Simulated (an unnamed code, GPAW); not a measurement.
# SiGe with PBE in single-zeta orbitals from a Python script

These are simulated results from GPAW 26.7.0, not measurements. The cell was built from a prototype and was relaxed with r2SCAN in plane waves (unnamed code). It may be hypothetical. It is a single sheet, repeated along a and b, with vacuum along c. All runs are without spin polarisation.

The sheet's in-plane cell has a = 3.910 Å, b = 3.910 Å (γ = 120.0°), and its outermost atoms lie 0.51 Å apart along the normal. Ge is surrounded by 3 Si at 2.31 Å; Si is surrounded by 3 Ge at 2.31 Å.

The basis is minimal: single zeta, one radial function for each shell that the log's basis lists. It describes the filled bands fairly and the empty ones poorly.

run.py reads:

```python
import json
from ase import Atoms
from gpaw import GPAW, PW, FermiDirac

atoms = Atoms(['Ge', 'Si'],
              cell=[[3.909713, 0.0, -0.0], [-1.954856, 3.385911, 0.0], [-0.0, 0.0, 24.6]],
              scaled_positions=[[0.333333, 0.666667, 0.322898], [0.666667, 0.333333, 0.343769]],
              pbc=True)
calc = GPAW(mode='lcao', basis='sz(dzp)', h=0.2, xc='PBE', kpts={'size': (6, 6, 1), 'gamma': True},
            occupations=FermiDirac(0.02), maxiter=100, legacy_gpaw=True, txt='gpaw.txt')
atoms.calc = calc
res = {'energy': atoms.get_potential_energy(force_consistent=True)}
res['electrons'] = calc.get_number_of_electrons()
res['k'] = calc.get_ibz_k_points().tolist()
res['levels'] = [calc.get_eigenvalues(kpt=i).tolist() for i in range(len(res['k']))]
points = [[0.0, 0.0, 0.0], [0.5, 0.0, 0.0], [0.333333, 0.333333, 0.0]]
bands = calc.fixed_density(kpts=points, symmetry='off', txt='bands.txt')
res['points'] = [bands.get_eigenvalues(kpt=i).tolist() for i in range(len(points))]
json.dump(res, open('results.json', 'w'))
print('free energy (eV):', round(res['energy'], 5))
```

Command: `python run.py`.

The log gpaw.txt, trimmed of paths, versions and times, then the last line on the terminal. An iter line gives the energy in eV and the logarithms of the changes of orbitals (plane waves alone) and density (c: converged):

```
___ ___ ___ _ _ _
 |   |   |_  | | | |

 | | | | | . | | | |

 |__ |  _|___|_____|  26.7.0
 |___|_|

Input parameters:
  basis: sz(dzp)
  h: 0.2
  kpts: {gamma: True,
         size: (6, 6, 1)}
  maxiter: 100
  mode: lcao
  occupations: {fixmagmom: False,
                name: fermi-dirac,
                width: 0.02}
  xc: PBE

System changes: positions, numbers, cell, pbc, initial_charges, initial_magmoms

Initialize ...

species:
  Ge:
    name:    Germanium
    Z:       32.0
    valence: 4
    core:    28
    charge:  0.0  # [|e|]
    compensation charges:
      type: gauss
      rc: 0.32  # [Å]
      lmax: 2
    cutoffs:
      filter: 1.77  # [Å]
      core: 3.42  # [Å]
    projectors
    | kind |    occ | energy [eV] | rcut [Å] |

    |------|--------|-------------|----------|

    |   4s |  2.000 |     -11.726 |    1.005 |

    |   4p |  2.000 |      -3.896 |    1.005 |

    |    s |        |      15.485 |    1.005 |

    |    p |        |      23.315 |    1.005 |

    |    d |        |       0.000 |    1.005 |

    LCAO basis set for Ge:
      Name: sz(dzp)
      Number of radial functions: 2
      Number of spherical harmonics: 4
        l=0, rc=6.6406 Bohr: 4s-sz confined orbital
        l=1, rc=8.9688 Bohr: 4p-sz confined orbital
      Number of RI-basis functions 0

  Si:
    name:    Silicon
    Z:       14.0
    valence: 4
    core:    10
    charge:  0.0  # [|e|]
    compensation charges:
      type: gauss
      rc: 0.33  # [Å]
      lmax: 2
    cutoffs:
      filter: 1.86  # [Å]
      core: 2.06  # [Å]
    projectors
    | kind |    occ | energy [eV] | rcut [Å] |

    |------|--------|-------------|----------|

    |   3s |  2.000 |     -10.812 |    1.058 |

    |   3p |  2.000 |      -4.081 |    1.058 |

    |    s |        |      16.399 |    1.058 |

    |    p |        |      23.130 |    1.058 |

    |    d |        |       0.000 |    1.058 |

    LCAO basis set for Si:
      Name: sz(dzp)
      Number of radial functions: 2
      Number of spherical harmonics: 4
        l=0, rc=6.8594 Bohr: 3s-sz confined orbital
        l=1, rc=9.0625 Bohr: 3p-sz confined orbital
      Number of RI-basis functions 0

Reference energy: -64983.982103  # eV

Spin-paired calculation

Convergence criteria:
 Maximum [total energy] change in last 3 cyles: 0.0005 eV / valence electron
 Maximum integral of absolute [dens]ity change: 0.0001 electrons / valence electron
 Maximum integral of absolute [eigenst]ate change: 4e-08 eV^2 / valence electron
 Maximum number of scf [iter]ations: 100
 (Square brackets indicate name in SCF output, whereas a 'c' in
 the SCF output indicates the quantity has converged.)

Symmetries present (total): 1

  ( 1  0  0)
  ( 0  1  0)
  ( 0  0  1)

36 k-points: 6 x 6 x 1 Monkhorst-Pack grid + [1/12,1/12,0.000000]
20 k-points in the irreducible part of the Brillouin zone
       k-points in crystal coordinates                weights
   0:     0.00000000    0.00000000    0.00000000          1/36
   1:     0.00000000    0.16666667    0.00000000          2/36
   2:     0.00000000    0.33333333    0.00000000          2/36
   3:     0.00000000    0.50000000    0.00000000          1/36
   4:     0.16666667   -0.33333333    0.00000000          2/36
   5:     0.16666667   -0.16666667    0.00000000          2/36
   6:     0.16666667    0.00000000    0.00000000          2/36
   7:     0.16666667    0.16666667    0.00000000          2/36
   8:     0.16666667    0.33333333    0.00000000          2/36
   9:     0.16666667    0.50000000    0.00000000          2/36
          ...
  19:     0.50000000    0.50000000    0.00000000          1/36

Wave functions: LCAO
  Diagonalizer: Serial LAPACK
  Atomic Correction: dense with blas
  Data-type: complex

Occupation numbers: Fermi-Dirac:
  width: 0.0200  # eV

Eigensolver
   LCAO using direct dense diagonalizer

Densities:
  Coarse grid: 16*16*124 grid
  Fine grid: 32*32*248 grid
  Total Charge: 0.000000

Density mixing:
  Method: separate
  Backend: msr1
  Linear mixing parameter: 0.05
  old densities: 10
  Width of damping distribution: 1.1
  Damping of long wavelength oscillations: 20

Hamiltonian:
  XC and Coulomb potentials evaluated on a 32*32*248 grid
  Using the PBE Exchange-Correlation functional
  Interpolation: tri-quintic (5. degree polynomial)
  Poisson solver: FastPoissonSolver using
    Stencil: 8*3+1=25 point O(h^6) finite-difference Laplacian
    FFT axes: [np.int64(0), np.int64(1), np.int64(2)]
    FST axes: []

XC parameters: PBE with 2 nearest neighbor stencil

Total number of cores used: 1

Number of atoms: 2
Number of atomic orbitals: 8
Number of bands in calculation: 8
Number of valence electrons: 8
Bands to converge: occupied
Positions:
   0 Ge    -0.000002    2.257275    7.943291    ( 0.0000,  0.0000,  0.0000)
   1 Si     1.954859    1.128636    8.456717    ( 0.0000,  0.0000,  0.0000)

Unit cell:
           periodic     x           y           z      points  spacing
  1. axis:    yes    3.909713    0.000000   -0.000000    16     0.2116
  2. axis:    yes   -1.954856    3.385911    0.000000    16     0.2116
  3. axis:    yes   -0.000000    0.000000   24.600000   124     0.1984

  Lengths:   3.909713   3.909713  24.600000
  Angles:   90.000000  90.000000 119.999992

Effective grid spacing dv^(1/3) = 0.2173

iter:   1    -7.270217        c
iter:   2    -7.253166        c -0.98
iter:   3    -7.132908        c -1.01
iter:   4    -7.128846        c -1.69
iter:   5    -7.126483        c -1.79
iter:   6    -7.126240c       c -2.57
iter:   7    -7.126264c       c -2.57
iter:   8    -7.126273c       c -3.70
iter:   9    -7.126269c       c -4.07c

Converged after 9 iterations.

Energy contributions relative to reference atoms: (reference = -64983.982103)

Kinetic:         +3.600051
Potential:       -3.108238
External:        +0.000000
XC:              -7.621665
Entropy (-ST):   -0.002530
Local:           +0.004848
SIC:             +0.000000
--------------------------
Free energy:     -7.127534
Extrapolated:    -7.126269

Showing only first 2 kpts
 Kpt  Band  Eigenvalues  Occupancy
  0     2     -5.69610    2.00000
  0     3     -5.69546    2.00000
  0     4     -3.55656    0.00000
  0     5     -0.23159    0.00000

  1     2     -6.78843    2.00000
  1     3     -6.22194    2.00000
  1     4     -2.22271    0.00000
  1     5     -0.38808    0.00000

Fermi level: -4.07063

Gap: 0.043 eV
Transition (v -> c):
  (s=0, k=14, n=3, [0.33, 0.33, 0.00]) -> (s=0, k=14, n=4, [0.33, 0.33, 0.00])
No difference between direct/indirect transitions

free energy (eV): -7.12753
```

The gap in the log is over the mesh alone; results.json adds the listed points. PBE in single-zeta orbitals gives a gap of 0.04 eV. On the same cell, plane-wave PBE (unnamed code, 12×12×1 k points and the special points) gives a level spacing of 0.01 eV, too small to call a gap and r2SCAN a gap of 0.04 eV; on shared hosts these took about 13 and 36 core-seconds on the 2-atom cell.

Spin-orbit coupling is left out.
